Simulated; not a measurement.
The calculation used DFT PBE, scalar-relativistic, plane waves, PAW. Each cell gets a short relaxation within its symmetry: 420 eV, a coarse mesh through Γ, smearing of 0.2 eV, at most 16 steps to 0.08 eV/Å and 0.8 GPa. No spin polarisation. Energies are free energies per atom, good to about 0.1 eV/atom between metallic cells, end volumes are rough, and groups of ends are read at 0.1 Å.

Two unrelaxed guesses for LuAg3Te3:

A.

```
CELL_PARAMETERS angstrom
6.83207 0.00000 0.00000
-3.41603 5.91674 0.00000
0.00000 0.00000 5.14312
ATOMIC_POSITIONS crystal
Lu 0.00000 0.00000 0.00000
Ag 0.70599 0.00000 0.50000
Ag 0.00000 0.70599 0.50000
Ag 0.29401 0.29401 0.50000
Te 0.64340 0.00000 0.00000
Te 0.00000 0.64340 0.00000
Te 0.35660 0.35660 0.00000
```

B.

```
CELL_PARAMETERS angstrom
3.58010 2.06697 4.72654
-3.58010 2.06697 4.72654
0.00000 -4.13395 4.72654
ATOMIC_POSITIONS crystal
Lu 0.00000 0.00000 0.00000
Ag 0.28276 0.28276 0.28276
Ag 0.71724 0.71724 0.71724
Ag 0.50000 0.50000 0.50000
Te 0.50000 0.50000 0.00000
Te 0.00000 0.50000 0.50000
Te 0.50000 0.00000 0.50000
```

**Question.** Compare their energies before and after the relaxation.

**Answer.** As given, A is lower by 1.35 eV/atom. Relaxed, A is lower by 0.27 eV/atom, so the order holds. A goes from P-62m at 29.7 Å³/atom to P-62m at 29.5 Å³/atom and gains 0.63 eV/atom. B goes from R-3m at 30.0 Å³/atom to R-3m at 27.9 Å³/atom and gains 1.70 eV/atom. The closest pair in A goes from Lu–Te at 2.44 Å to Ag–Te at 2.88 Å. The closest pair in B goes from Ag–Te at 2.19 Å to Lu–Ag at 2.82 Å. At the end: counting Te atoms around Ag and Lu (those within 1.25 times the shortest such distance or 1.15 times the sum of covalent radii; a plus sign parts nearer from farther groups; a slash parts the counts of unlike sites), A has Lu 3+3, Ag 2 and B has Lu 6, Ag 3/6.

Spin–orbit coupling, which can matter for Te, is left out.

Run times: of two of the runs behind this (PBE cell relaxation; inputs of 7 atoms), the shorter needed 1.9 min of wall time and the longer 2.3 min, on one thread of Arm Neoverse V1. Launch command: `dft run input.yaml --threads 1 --pin off --max-ram 2560MiB --backend cpu --events-out ev --progress --plain --runs-dir out`. The hosts were shared, and the program was a development build.
